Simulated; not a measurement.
**Competing defect configurations in zincblende BeSe, charge +2**

Calculated with an electronic-structure code (density functional theory, PAW, plane waves); no spin–orbit coupling unless a column names it. Supercell Be32Se32Zn, charge +2, a = 10.258 Å, b = 10.258 Å, c = 10.258 Å, α = 90.00°, β = 90.00°, γ = 90.00°, the single k point (¼, ¼, ¼) without its symmetry partners. All starts hold the same atoms, so total energies compare directly. Each was relaxed with PBEsol in a fixed cell; other functionals are single points on PBEsol atoms.

Starts (places in fractions of the cell):
- start 1: an added Zn started as a split pair with a Be atom at (0.500, 0.500, 0.500)
- start 2: an added Zn started as a split pair with a Se atom at (0.625, 0.625, 0.625)
- start 3: Zn started on a Se site and Se started in the widest void, 2.56 Å apart on the ideal sites at (0.625, 0.625, 0.625; 0.625, 0.625, 0.375)
- start 4: Zn started at a second open point at (0.500, 0.500, 0.750)
- start 5: Zn started midway between two neighbours at (0.562, 0.562, 0.562)
- start 6: Zn started on a Be site and Be started in the widest void, 2.22 Å apart on the ideal sites at (0.500, 0.500, 0.500; 0.375, 0.375, 0.375)
- start 7: Zn started in the widest void at (0.375, 0.375, 0.375)

Question: Which start is likely to end lowest, and by about how much?

Answer: PBEsol: start 1, start 3, start 7 (one structure), by 0.28 eV over the next; HSE06: start 1, start 3, start 7 (one structure), by 0.31 eV over the next.

```csv
start,PBEsol energy above the lowest (eV),HSE06 energy above the lowest (eV),"moment (μB; PBEsol, HSE06)",nearest atoms at the end (Å)
start 1,0.00,0.00,0 (no spin),"Be 2.38, Be 2.38, Be 2.38, Be 2.39"
start 2,0.31,0.31,0 (no spin),"Se 2.34, Se 2.35, Se 2.35, Se 2.35"
start 3,0.00,0.00,0 (no spin),"Be 2.38, Be 2.38, Be 2.38, Be 2.39"
start 4,0.31,0.31,0 (no spin),"Se 2.34, Se 2.35, Se 2.35, Se 2.35"
start 5,0.28,0.40,0 (no spin),"Se 2.30, Se 2.41, Se 2.42, Se 2.42"
start 6,0.28,0.40,0 (no spin),"Se 2.29, Se 2.42, Se 2.42, Se 2.42"
start 7,0.00,0.00,0 (no spin),"Be 2.38, Be 2.38, Be 2.38, Be 2.39"
```

The functionals agree on the lowest. By HSE06 the Boltzmann weight of the second against the lowest is about 0.03 at 1000 K, before site counts and vibrations. In start 1, start 2, start 3, start 5 an atom moved over 1.2 Å, so the end is another structure than the start's name says.

Nearest atoms count from the first placed atom, else from the first vacant site. Each end is a point of small forces, not tested as a minimum, and a lower structure may exist that no start reached.

Time and hardware: 14 timed runs behind this (inputs of 65 atoms) took 9.3 to 46 s of wall time each (median 32 s), on one NVIDIA GB300 GPU, with 8 threads of Arm Neoverse V2. Of these: PBEsol relaxation (4 runs), 10 to 32 s each; HSE06 single point (7 runs), 31 to 46 s each. Launch command: `dft run in.yaml --threads 8 --pin off --max-ram 118750MiB --runs-dir r --events-out ev --progress --plain --backend cuda --devices 0,`. This isn't a like-for-like benchmark. The hosts were shared, so the times are rough. The program was a development build.
